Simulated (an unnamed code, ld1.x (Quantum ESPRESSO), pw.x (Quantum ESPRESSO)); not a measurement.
## gold (Au): does the PAW potential hold in the solid?

ld1.x (Quantum ESPRESSO) 7.5 input, shortened:

```
&input
   title='Au', zed=79., rel=1, dft='PBESOL', iswitch=3,
   config='[Xe] 4f14 5d10 6s1 6p0'
 /
 &inputp
   pseudotype=3, lpaw=.true., tm=.true., lloc=-2, rcloc=2.25,
   nlcc=.true., new_core_ps=.true.,
   which_augfun='PSQ', rmatch_augfun_nc=.true.
 /
6
6S  1  0   1.00   0.00  2.40  2.55  0.0
6S  1  0   0.00   1.20  2.40  2.55  0.0
6P  2  1   0.00   0.00  3.10  3.85  0.0
6P  2  1   0.00   0.80  3.10  3.85  0.0
5D  3  2  10.00   0.00  1.30  1.55  0.0
5D  3  2   0.00   2.45  1.30  1.55  0.0
 &test
   configts(1)='5d10 6s1 6p0'
 /
```

Atomic tests: cutoffs needed: 45 Ry and 80 Ry (the cutoffs (Ry, on a coarse ladder) from which the occupation-weighted sum of valence levels, in a spherical-Bessel basis at the reference potential, stays within 10 and 1 mRy of its value at 400 Ry); ghost test: no extra level below or beside the all-electron valence levels (s, p, d, f tested) (spherical-Bessel basis up to 400 Ry, 20 bohr box); largest excitation error: -614 meV (all-electron minus pseudo) for 5d7 6s0 6p0, out of 7 test configurations.

Crystal test: sc Au in pw.x 7.5, no spin, 12³ k-points, Fermi–Dirac smearing 0.01 Ry, cutoffs 100/800 Ry. The reference is all-electron LAPW (unnamed code) with the same functional, mesh and smearing; V0 and B0 come from Birch–Murnaghan fits to the pressures at five volumes. Errors are pseudo minus all-electron; Δ is the rms difference of the E(V) curves that follow from these fits, minima aligned, over ±6 % about the mean V0. Mesh and smearing are coarse, so the numbers serve the comparison and aren't converged zero-temperature values; the lattice is a test structure that the element need not adopt.

```json
{"V (Å³/atom)": "18.515", "P all-electron (GPa)": "8.26", "P pseudo (GPa)": "10.30"}
{"V (Å³/atom)": "19.002", "P all-electron (GPa)": "3.97", "P pseudo (GPa)": "5.73"}
{"V (Å³/atom)": "19.489", "P all-electron (GPa)": "0.34", "P pseudo (GPa)": "1.85"}
{"V (Å³/atom)": "19.976", "P all-electron (GPa)": "-2.74", "P pseudo (GPa)": "-1.44"}
{"V (Å³/atom)": "20.463", "P all-electron (GPa)": "-5.34", "P pseudo (GPa)": "-4.23"}
```

All-electron: a0 = 2.693 Å (V0 = 19.54 Å³/atom), B0 = 131.7 GPa.

Pseudopotential: mean pressure error (GPa): +1.55; a0 (Å): 2.703; a0 error (%): +0.36; B0 error (%): +0.5; Δ (meV/atom): 6.3. The largest radius (3.85 bohr) exceeds half the bond length (2.54 bohr), so the spheres overlap, which is one possible source of error among others.

At the middle volume, how do free energy and pressure move when the wave cutoff is lowered (ecutrho held at 800 Ry)?

```tsv
cutoff (Ry)	shift of F (meV/atom)	shift of P (GPa)
45	+91.1	-4.04
60	+48.0	-0.91
80	+2.2	-0.09
```

Input at the middle volume:

```
&control
  calculation='scf', prefix='x', pseudo_dir='./', outdir='./tmp', tstress=.true., disk_io='low'
/
&system
  ibrav=0, nat=1, ntyp=1, ecutwfc=100, ecutrho=800, nbnd=13,
  occupations='smearing', smearing='fd', degauss=0.01
/
&electrons
  conv_thr=1e-09, mixing_beta=0.4, electron_maxstep=70
/
ATOMIC_SPECIES
Au 1.0 Au.UPF
CELL_PARAMETERS angstrom
  2.69110010 0.00000000 0.00000000
  0.00000000 2.69110010 0.00000000
  0.00000000 0.00000000 2.69110010
ATOMIC_POSITIONS crystal
Au 0.0000 0.0000 0.0000
K_POINTS automatic
12 12 12 0 0 0
```

```bash
pw.x < Au.scf.in > Au.scf.out
```

Lines of the output:

```
Message from routine setup:
     using ibrav=0 with symmetry is DISCOURAGED, use correct ibrav instead
     lattice parameter (alat)  =       5.0854  a.u.
     unit-cell volume          =     131.5183 (a.u.)^3
     number of electrons       =        11.00
     number of Kohn-Sham states=           13
     kinetic-energy cutoff     =     100.0000  Ry
     charge density cutoff     =     800.0000  Ry
     scf convergence threshold =      1.0E-09
     Exchange-correlation= SLA  PW   PSX  PSC
     number of k points=    84  Fermi-Dirac smearing, width (Ry)=  0.0100
     iteration #  1     ecut=   100.00 Ry     beta= 0.40
     total energy              =    -764.64662611 Ry
     estimated scf accuracy    <       0.08612617 Ry
     iteration #  2     ecut=   100.00 Ry     beta= 0.40
     total energy              =    -764.66147186 Ry
     estimated scf accuracy    <       0.00045389 Ry
     iteration #  3     ecut=   100.00 Ry     beta= 0.40
     total energy              =    -764.66133328 Ry
     estimated scf accuracy    <       0.00025666 Ry
     iteration #  4     ecut=   100.00 Ry     beta= 0.40
     total energy              =    -764.66134618 Ry
     estimated scf accuracy    <       0.00000656 Ry
     iteration #  5     ecut=   100.00 Ry     beta= 0.40
     total energy              =    -764.66134638 Ry
     estimated scf accuracy    <       0.00000088 Ry
     iteration #  6     ecut=   100.00 Ry     beta= 0.40
     total energy              =    -764.66134662 Ry
     estimated scf accuracy    <       0.00000026 Ry
     iteration #  7     ecut=   100.00 Ry     beta= 0.40
     total energy              =    -764.66134666 Ry
     estimated scf accuracy    <          9.0E-09 Ry
     iteration #  8     ecut=   100.00 Ry     beta= 0.40
     the Fermi energy is    12.6077 ev
!    total energy              =    -764.66134667 Ry
     estimated scf accuracy    <          6.3E-11 Ry
     smearing contrib. (-TS)   =      -0.00162133 Ry
     The total energy is F=E-TS. E is the sum of the following terms:
     one-electron contribution =       7.04362846 Ry
     hartree contribution      =       9.72977163 Ry
     xc contribution           =     -60.59590362 Ry
     ewald contribution        =     -67.50897641 Ry
     one-center paw contrib.   =    -653.32824539 Ry
     convergence has been achieved in   8 iterations
          total   stress  (Ry/bohr**3)                   (kbar)     P=       18.51
```

The run at the middle volume (84 k-points, 8 iterations) took about 31 s on one core of a shared host (Intel(R) Xeon(R) Platinum 8488C, 96 threads, 744 GiB, load 47).
